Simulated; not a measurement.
# TaN (rocksalt type): a single-point run

Aim: a sound single-point run of TaN (rocksalt type). The structure is shown as the input types it.

Computed with an electronic-structure code (Kohn-Sham DFT, with the functional, basis and potentials that each input names, unless a step's input says otherwise).

**1. The starting structure**

Symmetry: Fm-3m, No. 225, cubic system. The conventional cell has a = 4.396 Å, b = 4.396 Å, c = 4.396 Å, α = 90.00°, β = 90.00°, γ = 90.00°. Ta (site symmetry m-3m) is surrounded by 6 N at 2.20 Å. Around N (site symmetry m-3m) lie 6 Ta at 2.20 Å.

Coordinates:

```cif
data_structure
_symmetry_space_group_name_H-M 'P 1'
_symmetry_Int_Tables_number 1
_cell_length_a 3.1085
_cell_length_b 3.1085
_cell_length_c 3.1085
_cell_angle_alpha 60.000
_cell_angle_beta 60.000
_cell_angle_gamma 60.000
_cell_volume 21.24
loop_
_atom_site_label
_atom_site_type_symbol
_atom_site_fract_x
_atom_site_fract_y
_atom_site_fract_z
_atom_site_occupancy
Ta1 Ta 0.00000 0.00000 0.00000 1
N1 N 0.50000 0.50000 0.50000 1
```

**2. The run**

input.yaml reads:

```yaml
crystal:
  lattice:
    - [0.0, 2.1980245063, 2.1980245063]
    - [2.1980245063, 0.0, 2.1980245063]
    - [2.1980245063, 2.1980245063, 0.0]
  atoms:
    - { symbol: Ta, position: [0.0, 0.0, 0.0] }
    - { symbol: "N", position: [0.5, 0.5, 0.5] }
kpoints:
  mp_grid: { grid: [15, 15, 15] }
  band_path:
    path:
      - [0.0, 0.0, 0.0]
      - [0.5, 0.0, 0.5]
      - [0.625, 0.25, 0.625]
      - [0.375, 0.375, 0.75]
      - [0.0, 0.0, 0.0]
      - [0.5, 0.5, 0.5]
      - [0.5, 0.25, 0.75]
      - [0.5, 0.0, 0.5]
    npoints: 14
scf:
  occupations: { method: fermi_dirac, width: 0.05 }
  max_iter: 80
hamiltonian:
  xc: r2scan
  pseudopotentials: { kind: all_electron, lapw: { basis_error: 0.001 } }
  hubbard: { sites: [{ species: Ta, l: d, u_eff: -5.0 }] }
output:
  forces: true
  stress: true
  eigenvalues: true
  populations: true
```

The run is started by

```sh
$ dft run input.yaml --threads 1 --pin off --max-ram 2048MiB --backend cpu --events-out ev --progress --plain --runs-dir out
```

**Question.** How will this run end, and is anything wrong with its input?

The run converged and reported no error. Convergence says nothing about whether the input makes sense.

The suspect setting: hamiltonian.hubbard.sites is [{species: Ta, l: d, u_eff: -5.0}]. A U of this value distorts the shell's occupations and the levels near the Fermi energy.

Run again and compare: delete hamiltonian.hubbard.sites.

Run times: of two timed runs behind this (inputs of 2 atoms), the shorter needed 79 s of wall time and the longer 92 s, on one thread of Arm Neoverse N1. The hosts were shared, and the program was a development build.
